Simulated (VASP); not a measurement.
# ZnO: ion-clamped dielectric tensor, by form of the calculation

ZnO, P6_3mc (no. 186), 4 atoms in the cell. PBEsol, ion-clamped dielectric tensor and Born charges; PAW potentials Zn, O (PBE set).

| Form of the calculation | Ion-clamped dielectric constant, mean | Refractive index at zero frequency, mean | Time (s) |
|---|---|---|---|
| usual: local fields of Hartree and exchange-correlation potentials | 5.80 | 2.41 | 216 |
| Hartree local fields alone (LRPA) | 5.61 | 2.37 | 186 |
| momentum operator form (LNABLA) | 5.87 | 2.42 | 178 |

Limits: this functional's small gap, on a mesh that holds the zone centre, inflates the dielectric response, so the values lie over the material's own.

## Input of the first row

INCAR:
```
SYSTEM = ZnO
  ALGO = Normal
  EDIFF = 1E-8
  ENCUT = 520
  GGA = PS
  ISMEAR = 0
  KPAR = 4
  LASPH = .True.
  LCHARG = .False.
  LEPSILON = .True.
  LREAL = .False.
  LWAVE = .False.
  NELM = 120
  PREC = Accurate
  SIGMA = 0.02
```

KPOINTS:
```
k-points
0
Gamma
  12 12 6
```

POSCAR:
```
ZnO
1.0
    3.2361611841      0.0000000000      0.0000000000
   -1.6180805920      2.8025977961      0.0000000000
    0.0000000000      0.0000000000      5.2250068614
Zn O
2 2
Direct
    0.6666666667      0.3333333333      0.0000638951
    0.3333333333      0.6666666667      0.5000638951
    0.3333333333      0.6666666667      0.8789461049
    0.6666666667      0.3333333333      0.3789461049
```

Commands:
```
cat potpaw_PBE.64/Zn/POTCAR potpaw_PBE.64/O/POTCAR > POTCAR
mpirun -np 4 vasp_std > vasp.out
```

Changes of the last row against the first:
```
+ LNABLA = True
```

VASP 6.6.1 took 216 s on 4 cores (Intel Xeon Platinum 8259CL @ 2.50GHz (Skylake/Cascade Lake)), a shared host.
